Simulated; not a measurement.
# A single-point run on LaGe

One self-consistent run on LaGe (a structure type of another compound, with these elements put in), nothing relaxed, to see its forces and stress, its levels, and how its atoms share the electrons.

Program: an electronic-structure code. Level of theory: DFT, PBE, no spin polarisation, plane waves, PAW. These are calculated values, not measurements.

## (1) The structure

The structure is orthorhombic, space group Cmcm (No. 63). Conventional cell: a = 4.865 Å, b = 11.495 Å, c = 4.219 Å, α = 90.00°, β = 90.00°, γ = 90.00°. La (site symmetry m2m) is surrounded by 7 Ge at 3.31 to 3.41 Å and 2 La at 3.81 Å. Ge (site symmetry m2m) has 2 Ge at 2.65 Å as nearest neighbours.

As a file:

```cif
data_structure
_symmetry_space_group_name_H-M 'P 1'
_symmetry_Int_Tables_number 1
_cell_length_a 4.8652
_cell_length_b 6.2411
_cell_length_c 4.2186
_cell_angle_alpha 90.000
_cell_angle_beta 90.000
_cell_angle_gamma 67.060
_cell_volume 117.96
loop_
_atom_site_label
_atom_site_type_symbol
_atom_site_fract_x
_atom_site_fract_y
_atom_site_fract_z
_atom_site_occupancy
La1 La 0.13800 0.72400 0.75000 1
La2 La 0.86200 0.27600 0.25000 1
Ge1 Ge 0.43000 0.14000 0.75000 1
Ge2 Ge 0.57000 0.86000 0.25000 1
```

It is a restart: the density comes from an earlier run on this cell.

## (2) Self-consistent run

The input, input.yaml:

```yaml
crystal:
  lattice:
    - [4.865162, 0.0, 0.0]
    - [2.432581, -5.74753, 0.0]
    - [0.0, 0.0, -4.218565]
  atoms:
    - { symbol: La, position: [0.138, 0.724, 0.75] }
    - { symbol: La, position: [0.862, 0.276, 0.25] }
    - { symbol: Ge, position: [0.43, 0.14, 0.75] }
    - { symbol: Ge, position: [0.57, 0.86, 0.25] }
  symmetry: { tolerance: 0.0003 }
kpoints:
  mp_grid: { grid: [8, 8, 8], shift: [0, 0, 0] }
  band_path:
    path:
      - [0.0, 0.0, 0.0]
      - [0.0, -0.5, 0.0]
      - [0.41043422, -0.29478289, 0.0]
      - [0.58956578, 0.29478289, 0.0]
      - [0.0, 0.0, 0.0]
      - [0.0, 0.0, -0.5]
      - [0.58956578, 0.29478289, -0.5]
      - [0.41043422, -0.29478289, -0.5]
      - [0.0, -0.5, -0.5]
      - [0.0, -0.5, 0.0]
      - [0.0, 0.0, 0.0]
    npoints: 6
magnetization:
  spin_polarized: false
scf:
  occupations: { method: fermi_dirac, width: 0.0321 }
  lower_state_search: "off"
  max_iter: 200
hamiltonian:
  pseudopotentials: { kind: paw }
  xc: pbe
basis:
  ecutwfc: 420
  fft_grid_basis: typed
output:
  forces: true
  stress: true
  eigenvalues: true
  bader: true
  populations: true
  elf: true
  write_potential: true
  volumetric_format: npy
  dos:
    e_range: [-12, 8]
    de: 0.05
    projected: { site_lists: { Ge: [Ge], La: [La] } }
checkpoint:
  read: saved_state
```

Q: Predict the outcome of this session. Wanted: largest force; pressure; character; Bader charges.

The runs gave:

```
                                                 quantity                 value
                                            largest force      0.632 eV/Å on Ge
                                                 pressure              -4.3 GPa
           formation energy (elements from separate runs)         -0.78 eV/atom
                                                character                 metal
density of states, mean within 0.25 eV of the Fermi level   4.2 per eV per cell
                                            Bader charges  La +1.15, Ge -1.15 e
```

**Reading.** Bands cross the Fermi level: a metal; within 0.25 eV of the Fermi level the density of states averages 4.2 per eV per cell, mostly La d (67 %) and Ge p (15 %). Against the elements' reference phases (La dhcp, Ge diamond; separate runs with the same functional) the formation energy is -0.78 eV per atom, so it is bound against them, though other compounds may compete. La loses most charge (+1.15 e on average) and Ge gains most (-1.15 e). The pressure of -4.3 GPa says the cell is too large, and unequal principal stresses would change its shape.

Cost: the run behind this (4 atoms in its input) took 55 s of wall time on one thread (processor not recorded). The program was a development build.
